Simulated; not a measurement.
**RbLuS2, a cell with a point defect**

```xyz
4
Lattice="1.8995 3.5057 -0.1225 -1.8571 3.4812 -0.0591 -0.1351 -2.5289 7.3780" Properties=species:S:1:pos:R:3 pbc="T T T"
S     0.0292    2.2489    3.6191
S    -0.1338   -0.1667    5.1087
Lu   -0.0403    4.6339    2.2961
Rb   -1.8110    3.4402   -0.0001
```

Level: a composed functional ({exchange: {pbe: 0.63, rpw86: 0.37}, correlation: pbesol}), no spin polarisation; 420 eV; 6×6×3 (shifted by 0.5, 0, 0 steps) mesh; fermi-dirac occupations (width 0.1 eV); the program, fixed geometry.

**Question.** How is the charge shared?

**Answer.** Bader charges in e: Rb +0.44, Lu +1.29, S -1.01 to -0.72. In the mean Lu gives up most and S takes most.

**Question.** Metal or insulator?

**Answer.** It is a metal, with about 3.2 states/eV a cell as the mean within 0.25 eV of the Fermi level, mostly S p (52 %) and Lu d (26 %).

**Question.** Which atom feels the largest force, and which way?

**Answer.** The largest is on Lu3: 2.85 eV/Å, components (0.41, -0.90, 2.67). It makes 76° with the line to a nearest neighbour, S1 at 2.45 Å.

**Question.** What does the stress say?

**Answer.** The pressure is 12.0 GPa (compression positive), so with the atoms held at these fractions the cell would first expand; the forces are large, so a full relaxation may end otherwise. The principal stresses 6.3, 12.8, 16.8 GPa differ, so its shape would change too.

Origin: a cell with a point defect, so it need not be a known compound. Caveats: many states at the Fermi level without spin polarisation, so a magnetic state may lie lower; the k mesh is coarse if the cell is a metal; atoms or cell far from equilibrium; forces of this functional can be a tenth off on these datasets.

The run behind this (4 atoms in its input) took 60 s (wall time) on one thread (processor not recorded). The program was a development build.
